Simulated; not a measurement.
**What DFT gives for BPO4**

```xyz
6
Lattice="0.0799 4.2274 -0.0180 4.2344 0.0799 -0.0231 2.1748 2.1674 -3.2914" Properties=species:S:1:pos:R:3 pbc="T T T"
P     2.1853    2.1423   -3.2346
B     2.2469    4.3323   -1.6677
O     2.8444    3.2769   -2.4607
O     1.1472    3.5613   -0.8941
O     1.6558    5.2106   -2.4139
O     3.1426    0.7098   -0.8729
```

Level: PBE, spin-orbit coupling; 420 eV; 5×5×6 (shifted by 0, 0.5, 0.5 steps) mesh; fermi-dirac occupations (width 0.1 eV); the program, fixed geometry.

The state carries no moments; the state need not be the lowest.

- Electronic structure: The gap on the k mesh is 7.35 eV; the mesh may miss the band edges, so the true gap of this level can be smaller.
- Band edges: Within 0.7 eV of the edges, the states project mainly on O p (97 %) below the gap and on P s (28 %), O s (18 %) and O p (14 %) above it.
- Charges: Bader charges in e: B +2.42, P +3.78, O -1.58 to -1.52. In the mean P gives up most and O takes most.
- Formation energy: -2.14 eV an atom against the elements' usual phases (free molecules for gases, crystals otherwise, with no correction for O₂ or N₂), so it is bound against them; other compounds may still compete. Relaxing would lower it.
- Forces: The largest is on O5: 7.25 eV/Å, components (-3.20, 5.17, -3.95). It makes 177° with the line to a nearest neighbour, B2 at 1.30 Å, pointing away from it.
- Stress: The pressure is 17.0 GPa (compression positive), so with the atoms held at these fractions the cell would first expand; the forces are large, so a full relaxation may end otherwise. The principal stresses 5.0, 15.3, 30.7 GPa differ, so its shape would change too.

Origin: a known structure type with other elements, at an estimated volume, so it need not be a known compound. Caveats: an odd or shifted mesh can miss the band edges, so this level's true gap may be smaller; atoms or cell far from equilibrium.

Run time: the run behind this (6 atoms in its input) took 53 s of wall time on 2 threads (processor not recorded). The program was a development build.
